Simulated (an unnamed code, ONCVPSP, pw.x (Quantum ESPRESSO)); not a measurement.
# O (Z = 8): does the ONCV potential hold in the solid?

| Property | Result |
| --- | --- |
| Element | oxygen |
| Generator | ONCVPSP 4.0.1.1 (patched build) |
| Type | optimised norm-conserving Vanderbilt (ONCV) |
| Functional | LDA (Perdew-Wang 92) |
| Relativity | scalar-relativistic |
| Frozen core | [He] |
| Valence charge | 6 |
| Reference configuration | 2s1 2p5 |
| Partial waves | 2s: rc 0.65 bohr, ncon 3, nbas 7, qcut 9.8 1/bohr, 1 projector; 2p: rc 1.70 bohr, ncon 4, nbas 8, qcut 7.1 1/bohr, 2 projectors, debl 0.7 Ha; d scattering state at 0.27 Ha: rc 1.60 bohr, ncon 3, nbas 6, qcut 6.3 1/bohr, 1 projector |
| Local potential | polynomial inside 0.60 bohr (lpopt 4, dvloc0 0 Ha) |
| Core correction | Teter function, fcfact 4.25, rcfact 1.1 |

Atomic tests: cutoffs needed: 41 Ha and 67 Ha (the cutoffs (Ha) at which the residual kinetic energy of the hardest occupied pseudo-wave falls to 1 and 0.1 mHa per electron); ghost test: no bound ghost flagged; no localised positive-energy state flagged; largest excitation error: +2528 meV (all-electron minus pseudo) for 2s2 2p1, out of 4 test configurations.

Crystal test: fcc O in pw.x 7.5, no spin, 18³ k-points, Fermi–Dirac smearing 0.01 Ry, cutoffs 160/640 Ry. The reference is all-electron LAPW (unnamed code) with the same functional, mesh and smearing; V0 and B0 come from Birch–Murnaghan fits to the pressures at five volumes. Errors are pseudo minus all-electron; Δ is the rms difference of the E(V) curves that follow from these fits, minima aligned, over ±6 % about the mean V0. Mesh and smearing are coarse, so the numbers serve the comparison and aren't converged zero-temperature values; the lattice is a test structure that the element need not adopt. Spin polarisation is left out.

All-electron: a0 = 3.070 Å (V0 = 7.23 Å³/atom), B0 = 194.3 GPa.

Q: How far does the potential miss the all-electron equation of state?

A: mean pressure error (GPa): +2.07; a0 (Å): 3.080; a0 error (%): +0.35; B0 error (%): -1.3; Δ (meV/atom): 3.2.

```json
{"V (Å³/atom)": "6.852", "P all-electron (GPa)": "11.85", "P pseudo (GPa)": "14.26"}
{"V (Å³/atom)": "7.033", "P all-electron (GPa)": "5.78", "P pseudo (GPa)": "8.01"}
{"V (Å³/atom)": "7.213", "P all-electron (GPa)": "0.50", "P pseudo (GPa)": "2.56"}
{"V (Å³/atom)": "7.393", "P all-electron (GPa)": "-4.09", "P pseudo (GPa)": "-2.19"}
{"V (Å³/atom)": "7.574", "P all-electron (GPa)": "-8.08", "P pseudo (GPa)": "-6.33"}
```

Q: At the middle volume, how do free energy and pressure move when the wave cutoff is lowered (ecutrho kept at four times it)?

A:

| cutoff (Ry) | shift of F (meV/atom) | shift of P (GPa) |
| --- | --- | --- |
| 72 | +145.7 | -14.23 |
| 96 | +11.1 | -1.60 |
| 128 | +2.9 | +0.06 |

The run at the middle volume (195 k-points, 6 iterations) took about 72 s on one core of a shared host (Neoverse-N1, 64 threads, 124 GiB, load 56).
